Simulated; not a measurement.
## Run on FeF2

System: FeF2, 6 atoms in the cell.

Input (lattice in Å, positions in fractions of it; a bare `kind: paw` takes the build's default datasets)
```yaml
crystal:
  lattice:
    - [4.7, 0, 0]
    - [0, 4.7, 0]
    - [0, 0, 3.31]
  atoms:
    - { symbol: Fe, position: [0, 0, 0], spin: 4 }
    - { symbol: Fe, position: [0.5, 0.5, 0.5], spin: -4 }
    - { symbol: F, position: [0.3, 0.3, 0] }
    - { symbol: F, position: [0.7, 0.7, 0] }
    - { symbol: F, position: [0.8, 0.2, 0.5] }
    - { symbol: F, position: [0.2, 0.8, 0.5] }
kpoints:
  mp_grid: { grid: [4, 4, 6] }
hamiltonian:
  xc: pbe
  pseudopotentials: { kind: paw }
scf:
  occupations: { method: fermi_dirac, width: 0.05 }
output:
  forces: true
  stress: true
  eigenvalues: true
magnetization:
  spin_polarized: true
```

Method: PBE, plane waves, PAW datasets (generated soft set 1).

Output, in brief

```yaml
Plane-wave_cutoff_used: 420 eV
Pressure: 2.59 GPa
Largest_force: 0.059 eV/Å on F3 and F4 and F5 and F6
Smearing_term_TS: 1.4 meV/atom
Net_moment: 0.00 μB
Gap_on_the_mesh: 0.39 eV
Valence_electrons: 60
Irreducible_k-points: 28
CPU_time: about 20 core-seconds on a shared host
```

| atom | Fx (eV/Å) | Fy (eV/Å) | Fz (eV/Å) | moment (μB) |
| --- | --- | --- | --- | --- |
| Fe1 | 0.000 | 0.000 | 0.000 | 3.30 |
| Fe2 | 0.000 | 0.000 | 0.000 | -3.30 |
| F3 | -0.042 | -0.042 | 0.000 | -0.01 |
| F4 | 0.042 | 0.042 | 0.000 | -0.01 |
| F5 | -0.042 | 0.042 | 0.000 | 0.01 |
| F6 | 0.042 | -0.042 | 0.000 | 0.01 |
Site moments are counted near each atom and needn't add up to the net moment.

Stress tensor in GPa, compression positive:
```
2.25 0.00 0.00
0.00 2.25 0.00
0.00 0.00 3.26
```

The stress includes the program's correction for the finite plane-wave basis.

A gap read on the mesh is an upper bound of this method's gap, since the mesh can miss a band edge. The k-mesh is modest, so these values aren't fully converged in k. One magnetic order was tried; another may lie lower. Semilocal functionals give gaps that mostly lie well below measured ones.
